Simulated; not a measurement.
The calculation used an electronic-structure code, DFT PBE, scalar-relativistic, plane waves, PAW, and for the lanthanide a 4f-in-core norm-conserving potential. Settings: cutoff 770 eV, Γ-centred meshes spaced at most about 0.3 Å⁻¹, and about 0.25 Å⁻¹ or finer for metals (2π included), Gaussian smearing. No spin polarisation.

Temperature and zero-point effects are left out.

Two relaxed structures of Er3RuC:

1.

```yaml
crystal:
  lattice:
    - [4.71027, 0.00000, 0.00000]
    - [0.00000, 4.71027, 0.00000]
    - [0.00000, 0.00000, 4.71027]
  atoms:
    - { symbol: Er, position: [0.00000, 0.50000, 0.50000] }
    - { symbol: Er, position: [0.50000, 0.50000, 0.00000] }
    - { symbol: Er, position: [0.50000, 0.00000, 0.50000] }
    - { symbol: Ru, position: [0.00000, 0.00000, 0.00000] }
    - { symbol: C, position: [0.50000, 0.50000, 0.50000] }
```

2.

```yaml
crystal:
  lattice:
    - [5.12250, 0.00000, 0.00000]
    - [0.00000, 5.12250, 0.00000]
    - [0.00000, 0.00000, 5.12250]
  atoms:
    - { symbol: Er, position: [0.00000, 0.50000, 0.50000] }
    - { symbol: Er, position: [0.50000, 0.00000, 0.50000] }
    - { symbol: Er, position: [0.50000, 0.50000, 0.00000] }
    - { symbol: Ru, position: [0.50000, 0.50000, 0.50000] }
    - { symbol: C, position: [0.00000, 0.00000, 0.00000] }
```

Question: Which arrangement of the elements on these sites is preferred, and by what margin?

Answer: Cell 1 is lower, by 1.11 eV/atom. The two share one framework of sites and differ in which element sits where. Cell 1 has the antiperovskite type, space group Pm-3m (No. 221), 20.9 Å³/atom and no gap on its mesh; cell 2 has the antiperovskite type, space group Pm-3m (No. 221), 26.9 Å³/atom and no gap. Counting Er or Ru atoms around C (for each partner element, those within 1.25 times its shortest distance or 1.15 times the sum of covalent radii, where it is the nearest in units of that sum or under 1.3; the shortest distance is added where it is long for a bond), cell 1 has C 6 and cell 2 has C 12 from 3.6 Å. The denser one is the lower, and pressure would at first widen the difference. In cell 1, Er is surrounded by 2 C at 2.36 Å, 4 Ru at 3.33 Å and 8 Er at 3.33 Å; Ru has 12 Er at 3.33 Å; C is surrounded by 6 Er at 2.36 Å. In cell 2, around Er lie 2 Ru at 2.56 Å, 4 C at 3.62 Å and 8 Er at 3.62 Å; around Ru lie 6 Er at 2.56 Å; C has 12 Er at 3.62 Å. Both come from invented guesses.

The lanthanide is trivalent by construction, without f bands, f moments or other valences.
